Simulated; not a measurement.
All numbers below come from DFT PBE, scalar-relativistic, plane waves, PAW. Settings: cutoff 420 eV, Γ-centred meshes spaced at most about 0.3 Å⁻¹, and about 0.25 Å⁻¹ or finer for metals (2π included), Gaussian smearing. Spin is collinear in cells that carry moments; the others ran without spin or lost their moments.

All energies are static (0 K, no zero-point motion).

**Question.** Order these relaxed structures of TiIn₄ by energy, lowest first, with the energy over the lowest of them.
A.
(parallel moments up to 1.1 μB)
Space group P6/mmm (No. 191). a = 4.892 Å, b = 4.892 Å, c = 6.372 Å, α = 90.00°, β = 90.00°, γ = 120.00°
```tsv
atom	site	symmetry	x	y	z
Ti	1a	6/mmm	0.0000	0.0000	0.0000
In	4h	3m.	0.3333	0.6667	0.2524
```

B.
(parallel moments up to 1.0 μB)
Space group Pm-3m (No. 221). a = 5.442 Å, b = 5.442 Å, c = 5.442 Å, α = 90.00°, β = 90.00°, γ = 90.00°
```json
{"atom": "Ti", "site": "1b", "symmetry": "m-3m", "x": "0.5000", "y": "0.5000", "z": "0.5000"}
{"atom": "In", "site": "3c", "symmetry": "4/mm.m", "x": "0.0000", "y": "0.5000", "z": "0.5000"}
{"atom": "In", "site": "1a", "symmetry": "m-3m", "x": "0.0000", "y": "0.0000", "z": "0.0000"}
```

C.
(no moments)
Space group I4/mmm (No. 139). a = 9.123 Å, b = 9.123 Å, c = 3.029 Å, α = 90.00°, β = 90.00°, γ = 90.00°
```
atom  site  symmetry       x       y       z
  Ti    2b     4/mmm  0.0000  0.0000  0.5000
  In    8i      m2m. 0.2239  0.5000  0.5000
```

D.
(no moments)
Space group Im-3m (No. 229). a = 6.536 Å, b = 6.536 Å, c = 6.536 Å, α = 90.00°, β = 90.00°, γ = 90.00°
| atom | site | symmetry | x | y | z |
| --- | --- | --- | --- | --- | --- |
| Ti | 2a | m-3m | 0.0000 | 0.0000 | 0.0000 |
| In | 8c | .-3m | 0.2500 | 0.2500 | 0.2500 |

**Answer.** D (0 meV/atom), C (13 meV/atom), A (211 meV/atom), B (352 meV/atom). Counting all near atoms (those within 1.25 times the shortest distance at each site; a plus sign parts nearer from farther groups; a slash parts the counts of unlike sites): D has Ti 8, In 2+6; C has Ti 10, In 10; A has Ti 12, In 3+5; B has Ti 6, In 2/12+8. All come from invented guesses. Even the lowest of the cells shown lies +0.04 eV/atom against the elements.

For metals, differences of a few meV/atom aren't resolved. The magnetic state reached may not be the lowest. Cells relaxed within their symmetry can be saddle points. Some types were kept out of the candidates beforehand, so the set may lack a known form.
